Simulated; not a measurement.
## Energy ranking of Tm3ZrO structures

Theory: DFT PBE, scalar-relativistic, plane waves, PAW, and for the lanthanide a 4f-in-core norm-conserving potential. Settings: cutoff 690 eV, Γ-centred meshes spaced at most about 0.3 Å⁻¹, and about 0.25 Å⁻¹ or finer for metals (2π included), Gaussian smearing. No spin polarisation.

The zero of energy is the elements' standard structures at the same level (O₂ as a molecule); no fitted shifts are applied.

These are static total energies at zero pressure. Larger cells and other orderings weren't all tried, so the list isn't exhaustive. A magnetic state wasn't ruled out in cells without spin, among them Pm-3m at 21.4 Å³/atom, P6/mmm, P4/mmm, Pm-3m at 31.0 Å³/atom.

Invented guesses were relaxed alike, and ends that match in structure were merged. ΔE counts from the first row. Coordination counts Tm or Zr atoms around O (for each partner element, those within 1.25 times its shortest distance or 1.15 times the sum of covalent radii, where it is the nearest in units of that sum or under 1.3; the shortest distance is added where it exceeds 1.18 times the sum of covalent radii). The ends were matched against large subsets of the Crystallography Open Database and the Materials Project, so a missing match doesn't prove that a structure is unreported.

```tsv
#	reached from	type and space group	atoms	Å³/atom	coordination	ΔE (meV/atom)	gap on mesh (eV)	in databases
1	Dy3InN type (Pm-3m)	antiperovskite, Pm-3m (No. 221)	5	21.4	O 6	0	0.00	no match
2	random cell	P6/mmm (No. 191)	5	30.7	O 2	953	0.00	no match
3	random cell	P4/mmm (No. 123)	5	31.9	O 2	1175	0.00	no match
4	KMnF3 type (Pm-3m)	antiperovskite, Pm-3m (No. 221)	5	31.0	O 12 from 3.8 Å	2081	0.00	no match
```

The lowest: Space group Pm-3m (No. 221), cubic, a = 4.749 Å. Around Tm lie 2 O at 2.37 Å, 4 Zr at 3.36 Å and 8 Tm at 3.36 Å; Zr is surrounded by 12 Tm at 3.36 Å; O has 6 Tm at 2.37 Å. Its energy over the elements is −1.10 eV/atom. It lies below the elements, which doesn't yet make it stable against other compounds or structures. An observed structure of this formula, if there is one, may be missing.

```
Tm Zr O
1.0
     4.74874    0.00000    0.00000
     0.00000    4.74874    0.00000
     0.00000    0.00000    4.74874
Tm Zr O
3 1 1
Cartesian
  2.3744 2.3744 0.0000
  0.0000 2.3744 2.3744
  2.3744 0.0000 2.3744
  0.0000 0.0000 0.0000
  2.3744 2.3744 2.3744
```

The second: Space group P6/mmm (No. 191), hexagonal, a = 6.706 Å, c = 3.936 Å. Tm is surrounded by 2 Zr at 3.35 Å, 4 Tm at 3.35 Å, 4 O at 3.89 Å and 2 Tm at 3.94 Å; around Zr lie 2 O at 1.97 Å, 6 Tm at 3.35 Å and 2 Zr at 3.94 Å; around O lie 2 Zr at 1.97 Å and 12 Tm at 3.89 Å. Counting Tm or Zr atoms around O, the first has O 6 and the second has O 2. Cells relaxed within their symmetry can be saddle points.

Space group P6/mmm (No. 191). a = 6.706 Å, b = 6.706 Å, c = 3.936 Å, α = 90.00°, β = 90.00°, γ = 120.00°
| atom | site | symmetry | x | y | z |
| --- | --- | --- | --- | --- | --- |
| Tm | 3g | mmm | 0.5000 | 0.0000 | 0.5000 |
| Zr | 1b | 6/mmm | 0.0000 | 0.0000 | 0.5000 |
| O | 1a | 6/mmm | 0.0000 | 0.0000 | 0.0000 |

Some structure types and database cells were kept out of the candidates from the start, so a known form may be missing.

The lanthanide is trivalent by construction, without f bands, f moments or other valences. The reference runs of the other elements, and any phases without the lanthanide, used 420 eV, which shifts energies against them by under 10 meV/atom. The lanthanide's reference is the lowest of its hcp, dhcp and fcc cells.
